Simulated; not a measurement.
# RbBr: the cell at several levels of theory

How does the equilibrium cell of RbBr in the database structure depend on the functional? It is relaxed with PBE, r2SCAN, PBEsol, LDA and HSE06.

Code: an electronic-structure code. PAW datasets, plane waves, zero pressure. The values are computed, spin-unpolarised, and not measurements.

**1. Starting point**

Space group Fm-3m (No. 225), cubic; conventional cell a = 6.912 Å, 41.28 Å³ an atom. Around Rb lie 6 Br at 3.46 Å; around Br lie 6 Rb at 3.46 Å.

As a file:

```xyz
2
Lattice="0.0000 3.4560 3.4560 3.4560 0.0000 3.4560 3.4560 3.4560 0.0000" Properties=species:S:1:pos:R:3 pbc="T T T"
Rb    0.0000    0.0000    0.0000
Br    3.4560    3.4560    3.4560
```

**2. PBE: cell and atoms**

input.yaml reads:

```yaml
crystal:
  lattice:
    - [0.0, 3.4559503595, 3.4559503595]
    - [3.4559503595, 0.0, 3.4559503595]
    - [3.4559503595, 3.4559503595, 0.0]
  atoms:
    - { symbol: Rb, position: [0.0, 0.0, 0.0] }
    - { symbol: Br, position: [0.5, 0.5, 0.5] }
kpoints:
  mp_grid: { grid: [6, 6, 6] }
hamiltonian:
  xc: pbe
scf:
  occupations: { method: fermi_dirac, width: 0.02 }
relax:
  f_tol: 0.005
  cell: {}
```

Started as:

```bash
$ dft run input.yaml --threads 2 --pin off --max-ram 29491MiB --backend cpu --events-out ev --progress --plain --runs-dir out
```

Further steps of the session: Relaxation with r2SCAN; PBEsol: cell and atoms; Relaxation with LDA; Relaxing with HSE06.

Q: Predict the outcome of this session. Wanted: for each run, a; volume; space group; SCF geometries.

As calculated:

```
 level  a (Å)  volume (Å³/atom)  space group  SCF geometries
   PBE  7.013            43.112        Fm-3m               4
r2SCAN  6.922            41.460        Fm-3m               4
PBEsol  6.846            40.108        Fm-3m               5
   LDA  6.669            37.077        Fm-3m               6
 HSE06  6.974            42.401        Fm-3m               4
```

**Reading.** From the start to the first minimum the volume moved by +4.4 %. The volume runs from LDA (least) to PBE (most), a spread of 16.3 %, or 5.2 % in length if all axes shared it alike. A measured a is 6.889 Å (a printed reference work, textbook); the misses are PBE +1.8 %, r2SCAN +0.5 %, PBEsol -0.6 %, LDA -3.2 %, HSE06 +1.2 %. The calculation is for a static lattice, without the thermal expansion and zero-point motion that a measured cell holds. The meshes differ: PBE 6×6×6, r2SCAN 6×6×6, PBEsol 6×6×6, LDA 6×6×6, HSE06 4×4×4.

**Sources of the measured values.**

From a printed reference work, textbook, for a bulk crystal of RbBr: lattice constant a 6.889 Å.

Wall time of the runs with 2 atoms in the input: PBE relaxation, 1.9 s on 2 threads; PBEsol relaxation, 2.5 s on 2 threads; LDA relaxation, 3 s on 2 threads; r2SCAN relaxation, 5.9 s on 2 threads; HSE06 relaxation, 92 s on one NVIDIA H100 GPU, with 2 threads. They ran on 2 threads of AMD EPYC 7R13 (Zen 3), plus one NVIDIA H100 GPU for one of the runs. Each time covers all that its run computed. The hosts were shared, and the program was a development build.
